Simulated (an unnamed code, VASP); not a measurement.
# One calculation of Ni, two programs

Contents of INCAR:

```
ALGO = Normal
EDIFF = 1E-6
ENCUT = 520
GGA = PE
ISIF = 2
ISMEAR = -1
LASPH = True
LCHARG = False
LREAL = False
LWAVE = False
NBANDS = 11
NELM = 100
PREC = Accurate
SIGMA = 0.1
```

The input KPOINTS:

```
k-points
0
Gamma
  25 25 25
```

POSCAR

```
Ni
1.0
    0.0000000000      1.7090784659      1.7090784659
    1.7090784659      0.0000000000      1.7090784659
    1.7090784659      1.7090784659      0.0000000000
Ni
1
Direct
    0.0000000000      0.0000000000      0.0000000000
```

Input for the unnamed code:

```yaml
crystal:
  lattice:
    - [0.0, 1.7090784659, 1.7090784659]
    - [1.7090784659, 0.0, 1.7090784659]
    - [1.7090784659, 1.7090784659, 0.0]
  atoms:
    - { symbol: Ni, position: [0.0, 0.0, 0.0] }
hamiltonian:
  xc: pbe
  pseudopotentials:
    kind: paw
    paw:
      Ni: "pseudopotentials/Ni.paw"
basis:
  ecutwfc: 420
  fft_grid_basis: typed
kpoints:
  mp_grid: { grid: [25, 25, 25], shift: [0, 0, 0] }
magnetization:
  spin_polarized: false
scf:
  occupations: { method: fermi_dirac, width: 0.1 }
output:
  stress: true
```

Alike in both runs: task single point; functional PBE; k mesh 25 × 25 × 25; occupations fermi-dirac, width 0.1 eV; no spin polarisation.

|  | VASP | unnamed code |
| --- | --- | --- |
| version | VASP 6.6.1 | unnamed code |
| potentials or method | VASP PAW PBE potentials, release 64 (Ni) | plane waves (420 eV) with PAW, scalar-relativistic |
| plane-wave cutoff (eV) | 520 | 420 |
| valence electrons in the cell | 10 | 18 |

|  | VASP | unnamed code | unnamed code less VASP |
| --- | --- | --- | --- |
| pressure (GPa) | 20.3 | 20.6 | +0.31 |

The two sets of potentials don't hold the same shells in valence.

Caveats: so large a pressure means that the cell lies far from this level's equilibrium, or that cutoff or potentials fall short (VASP); the run has no spin polarisation. Spin polarisation is off, so any magnetic state and its effect on volume and gap are missing.
